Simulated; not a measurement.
This is a single-point calculation with a plane-wave code on B4Sb3As as one 8-atom ordering (P-43m) on the zincblende lattice; the level of theory is PBE+SOC. Cell and atoms come from a relaxation with r2SCAN.

```yaml
crystal:
  lattice:
    - [5.1363420754, 0.0, 0.0]
    - [0.0, 5.1363420754, 0.0]
    - [0.0, 0.0, 5.1363420754]
  atoms:
    - { symbol: As, position: [0.0, 0.0, 0.0] }
    - { symbol: B, position: [0.7604298363, 0.7604298363, 0.7604298363] }
    - { symbol: Sb, position: [0.5, 0.5, 0.0] }
    - { symbol: B, position: [0.2395701637, 0.2395701637, 0.7604298363] }
    - { symbol: Sb, position: [0.5, 0.0, 0.5] }
    - { symbol: B, position: [0.2395701637, 0.7604298363, 0.2395701637] }
    - { symbol: Sb, position: [0.0, 0.5, 0.5] }
    - { symbol: B, position: [0.7604298363, 0.2395701637, 0.2395701637] }
kpoints:
  mp_grid: { grid: [6, 6, 6] }
  band_path:
    path:
      - [0.0, 0.0, 0.0]
      - [0.0, 0.5, 0.0]
      - [0.5, 0.5, 0.0]
      - [0.5, 0.5, 0.5]
      - [0.0, 0.0, 0.161458]
    npoints: 1
hamiltonian:
  xc: pbe
scf:
  occupations: { method: fermi_dirac, width: 0.02 }
  n_extra_bands: 12
magnetization:
  noncollinear: true
  spin_orbit: true
output:
  forces: true
  stress: true
  eigenvalues: true
  write_density: true
  write_potential: true
  elf: true
  volumetric_format: npy
```

Some lines of the output have been replaced by numbered gaps.
```
scf.n_extra_bands = 12 over 72 filled bands (N_el = 72.0): the run solves 84 bands
Pseudopotential: As, paw_fr, valence charge 15, recommended cutoff 420 eV (normal)
Pseudopotential: B, paw_fr, valence charge 3, recommended cutoff 420 eV (normal)
Pseudopotential: Sb, paw_fr, valence charge 15, recommended cutoff 420 eV (normal)
Functional definition: PBE
Crystal: 8 atoms, lattice volume = 135.507 Å³
Basis set: ecut = 420 eV, 2601 PW (Γ)
Symmetry: 24 space group operations + 24 with time reversal
Magnetic group: BNS 215.71 (UNI 1573)
k-points: 20 of 216 (time reversal used)
Projection manifold: j_resolved (fully-relativistic pseudo-atomic orbitals)
SCF 1 converged in 9 iterations: F = -24938.124854 eV  dr2 = 1.80e-8
SCF converged after 9 iterations
Free energy (F): -24938.124854 eV
[1]
--- Per-component energies (eV) ---
  E_band       = -659.671188
  E_kinetic    = 915.560109
  E_local      = -6537.966186
  E_nonlocal   = 474.044958
  E_hartree    = 3144.865340
  E_xc         = -621.190214
  E_vxc        = -518.489483
  E_paw        = -15895.406863
  E_vpaw       = -1282.550510
  E_ewald      = -6418.031989
--- Forces (eV/Å), atoms counted from 1 ---
  atom   1  As      0.00000      0.00000      0.00000
  atom   2  B       0.01479      0.01479      0.01479
  atom   3  Sb      0.00000      0.00000      0.00000
  atom   4  B     -0.01479    -0.01479      0.01479
  atom   5  Sb      0.00000      0.00000      0.00000
  atom   6  B     -0.01479      0.01479    -0.01479
  atom   7  Sb      0.00000      0.00000      0.00000
  atom   8  B       0.01479    -0.01479    -0.01479
--- Stress (GPa, compression-positive) ---
[2]
--- Band table (eV; the first three rows and the last of 20) ---
[3]
```

The rows of the band table are 0: (0, 0, 0) = Γ, 1: (0, 0, 1/6), 2: (0, 0, 1/3), 19: (-1/2, -1/2, -1/2) = R.

**Question.** What stood in the gaps? They hold the stress, the Fermi energy and the band table.

**Answer.**
```
[1]
Fermi energy:    11.121382 eV
[2]
        1.463073       0.000000       0.000000
        0.000000       1.463073       0.000000
        0.000000       0.000000       1.463073
  P = ⅓ Tr σ = 1.4631 GPa (14.631 kbar)
[3]
  k-point 0: bands = […, 7.2768, 7.2768, 10.4398, 10.4398, 10.7725, 10.7725, 10.7725, 10.7725, 11.5300, 11.5300, 11.5300, 11.5300, 11.5530, 11.5530, …]
  k-point 1: bands = […, 7.2617, 7.2617, 9.8094, 9.8094, 10.1321, 10.1321, 10.2526, 10.2526, 11.4935, 11.4935, 12.1137, 12.1137, 12.1896, 12.1896, …]
  k-point 2: bands = […, 7.6210, 7.6210, 8.4510, 8.4510, 9.0735, 9.0735, 9.3030, 9.3030, 11.6168, 11.6168, 12.5311, 12.5311, 13.2928, 13.2928, …]
  k-point 19: bands = […, 9.2447, 9.2447, 9.2447, 9.2447, 9.4482, 9.4482, 9.4482, 9.4482, 11.6799, 11.6799, 12.8336, 12.8336, 12.8406, 12.8406, …]
```
The trailing digits, and the zero of the energies, depend on the potentials and thresholds.

With PBE+SOC the valence top lies at Γ and the conduction bottom at Γ–X (0.32 of the way from Γ), 0.72 eV higher; the smallest vertical gap, at Γ, is 0.76 eV. The gap is the least over the mesh and the extra points. The mean pressure is +1.46 GPa (compression positive), so PBE+SOC would enlarge the cell's volume. The largest force is 0.03 eV/Å.

Command: `dft run input.yaml --threads 4 --pin off --max-ram 6451MiB --backend cpu --events-out ev --progress --plain --runs-dir out`. It took 9 s on 4 threads of AMD EPYC 9R45 96-Core Processor (Zen 5), with other jobs on the host, load about 0.3 per core; peak host memory 1.5 GiB.

Simulation only: non-magnetic, and no claim that this is the phase found in nature.
